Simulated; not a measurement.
All numbers below come from an electronic-structure code, DFT PBE, scalar-relativistic, plane waves, PAW. Settings: cutoff 420 eV, Γ-centred meshes spaced at most about 0.3 Å⁻¹, and about 0.25 Å⁻¹ or finer for metals (2π included), Gaussian smearing. No spin polarisation.

Formation energies are uncorrected and refer to the elements' standard structures at the same level. The references include grey tin.

All energies are static (0 K, no zero-point motion). The comparison covers the computed candidates alone. The reference form of Se is held partly by dispersion forces, which this level lacks.

A search for Sn₃Se₂ gave 7 distinct relaxed structures. Coordination counts Se atoms around Sn (those within 1.25 times the shortest such distance or 1.15 times the sum of covalent radii, 1.27 where that leaves under three; a plus sign parts nearer from farther groups; the shortest distance is added where it exceeds 1.18 times the sum of covalent radii; a slash parts the counts of unlike sites). Cells relaxed within their symmetry can be saddle points.

**Question.** Which structure of Sn₃Se₂ came out lowest?

**Answer.** The one with space group Cm (No. 8), reached from: a relaxed cell, shaken at random and relaxed again. It has a = 31.514 Å, b = 4.262 Å, c = 4.273 Å, β = 96.8°, 28.5 Å³/atom, no gap on the mesh. Around Sn on its first site lie 5 Se at 2.84–3.05 Å and 1 Se at 3.30 Å; around Sn on its second site lie 5 Se at 2.90–3.03 Å and 1 Sn at 3.34 Å; around Sn on its third site lie 6 Se at 2.87–3.20 Å; Se on its first site is surrounded by 5 Sn at 2.90–3.06 Å and 1 Sn at 3.30 Å; 6 more sites not described. Its energy over the elements is −0.30 eV/atom. It lies below the elements, which doesn't yet make it stable against other compounds or structures. An observed structure of this formula, if there is one, may be missing.

```cif
data_structure
_symmetry_space_group_name_H-M 'Cm'
_symmetry_Int_Tables_number 8
_cell_length_a 31.5142
_cell_length_b 4.2622
_cell_length_c 4.2726
_cell_angle_alpha 90.000
_cell_angle_beta 96.758
_cell_angle_gamma 90.000
_cell_volume 569.91
loop_
_atom_site_label
_atom_site_type_symbol
_atom_site_symmetry_multiplicity
_atom_site_Wyckoff_symbol
_atom_site_fract_x
_atom_site_fract_y
_atom_site_fract_z
_atom_site_occupancy
Sn1 Sn 2 a 0.50138 0.50000 0.59379 1
Sn2 Sn 2 a 0.80337 0.00000 0.40752 1
Sn3 Sn 2 a 0.90405 0.50000 0.00433 1
Sn4 Sn 2 a 0.59882 0.00000 0.21066 1
Sn5 Sn 2 a 0.69670 0.00000 0.31529 1
Sn6 Sn 2 a 0.71316 0.50000 0.83039 1
Se1 Se 2 a 0.89589 0.00000 0.48560 1
Se2 Se 2 a 0.59206 0.50000 0.66856 1
Se3 Se 2 a 0.99561 0.50000 0.08071 1
Se4 Se 2 a 0.80193 0.50000 0.90316 1
```

**Question.** How much higher is the R-3c structure with 28.6 Å³/atom and coordination Sn 2+2 (reached from: anti-corundum type (R-3c))?

**Answer.** 185 meV/atom. It has no gap on its mesh.

**Question.** How much higher is the P4/nmm structure with 28.5 Å³/atom and coordination Sn 4 from 4.0 Å/5/5+1 (reached from: a cell proposed by chemical analogy)?

**Answer.** 53 meV/atom. It has no gap on its mesh.

Some candidate types were left out of the draw beforehand, so a known form may be missing.
